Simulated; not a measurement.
# Al3Cu: a closer look at a trial structure

The task, for Al3Cu: see how the gap depends on the functional.

Program: an electronic-structure code. Level of theory: DFT PBE, scalar-relativistic, plane waves, PAW, unless a step names another level. These are calculated values, not measurements.

**1. The starting structure**

Symmetry: Cmmm, No. 65, orthorhombic system. Conventional cell: a = 5.490 Å, b = 7.793 Å, c = 2.827 Å, α = 90.00°, β = 90.00°, γ = 90.00°. Around Al (site symmetry 2/m) lie 8 Al at 2.74 to 2.83 Å and 4 Cu at 2.77 Å. Around Al (site symmetry mmm) lie 2 Cu at 2.74 Å and 10 Al at 2.77 to 2.83 Å. Around Cu (site symmetry mmm) lie 10 Al at 2.74 to 2.77 Å and 2 Cu at 2.83 Å.

As a file:

```cif
data_structure
_symmetry_space_group_name_H-M 'Cmmm'
_symmetry_Int_Tables_number 65
_cell_length_a 5.4899
_cell_length_b 7.7925
_cell_length_c 2.8267
_cell_angle_alpha 90.000
_cell_angle_beta 90.000
_cell_angle_gamma 90.000
_cell_volume 120.93
loop_
_atom_site_label
_atom_site_type_symbol
_atom_site_symmetry_multiplicity
_atom_site_Wyckoff_symbol
_atom_site_fract_x
_atom_site_fract_y
_atom_site_fract_z
_atom_site_occupancy
Al1 Al 4 e 0.25000 0.25000 0.00000 1
Al2 Al 2 c 0.50000 0.00000 0.50000 1
Cu1 Cu 2 d 0.00000 0.00000 0.50000 1
```

The cell was relaxed beforehand at this level, from a generated guess; it is a trial structure. At a tolerance of 0.05 Å it has space group Cmmm (No. 65); it has 15.12 Å³/atom, an uncorrected energy of -0.05 eV/atom over the elements and, on its mesh, gap none (metal).

**2. Level of theory: r2SCAN**

input.yaml reads:

```yaml
crystal:
  lattice:
    - [2.7449288, -3.8962507, 0.0]
    - [2.7449288, 3.8962507, 0.0]
    - [0.0, 0.0, 2.8267497]
  atoms:
    - { symbol: Al, position: [0.0, 0.5, 0.0] }
    - { symbol: Al, position: [0.5, 0.0, 0.0] }
    - { symbol: Al, position: [0.5, 0.5, 0.5] }
    - { symbol: Cu, position: [0.0, 0.0, 0.5] }
basis:
  ecutwfc: 500
kpoints:
  mp_grid: { grid: [10, 10, 16] }
  band_path:
    path:
      - [[0.0, 0.0, 0.0], [-0.5, 0.5, 0.0], [-0.37408189, 0.62591811, 0.0]]
      - [[0.37408189, 0.37408189, 0.0], [0.0, 0.0, 0.0], [0.0, 0.0, 0.5], [0.37408189, 0.37408189, 0.5]]
      - [[-0.37408189, 0.62591811, 0.5], [-0.5, 0.5, 0.5], [-0.5, 0.5, 0.0]]
      - [[0.0, 0.0, 0.0], [0.0, 0.5, 0.0], [0.0, 0.5, 0.5], [0.0, 0.0, 0.5], [-0.5, 0.5, 0.5]]
    npoints: 14
hamiltonian:
  xc: r2scan
scf:
  occupations: { method: gaussian, width: 0.1 }
  n_extra_bands: 10
output:
  forces: true
  stress: true
  eigenvalues: true
  populations: true
  dos: { projected: true, de: 0.02, nscf_kmesh: { grid: [12, 12, 20] } }
  bader: true
  write_density: true
  write_potential: true
  elf: true
  volumetric_format: npy
```

Launch:

```bash
> dft run input.yaml --threads 1 --pin off --max-ram 3072MiB --backend cpu --events-out ev --progress --plain --runs-dir out
```

**3. Level of theory: PBEsol**

Edit input.yaml of step 2 so:

```diff
@@ -11,3 +11,3 @@
 basis:
-  ecutwfc: 500
+  ecutwfc: 420
 kpoints:
@@ -22,3 +22,3 @@
 hamiltonian:
-  xc: r2scan
+  xc: pbesol
 scf:
```

(Steps that only read results are left out.)

Q: Predict the outcome of this session. Wanted: gap; states at the Fermi level; Bader charges (for each run or level that gives them).

As calculated:

```
                          quantity                          value
                      gap (r2SCAN)                   none (metal)
states at the Fermi level (r2SCAN)           1.44 per eV per cell
            Bader charges (r2SCAN)  Al +0.23 to +0.25, Cu -0.73 e
                      gap (PBEsol)                   none (metal)
states at the Fermi level (PBEsol)           1.50 per eV per cell
            Bader charges (PBEsol)  Al +0.20 to +0.28, Cu -0.77 e
```

What this shows: All levels find a metal. At this fixed cell r2SCAN gives -3.1 GPa, so it would relax to a smaller volume. r2SCAN cost 2 times the CPU time of PBE on a shared host.

Wall-clock times with 4 atoms in the input, where recorded: PBE cell relaxation, 35 s; PBEsol single point, 71 s; r2SCAN single point, 2.4 min. They ran on one thread of Arm Neoverse V2. Each time covers all that its run computed. The machines were shared with other jobs. The program was a development build.
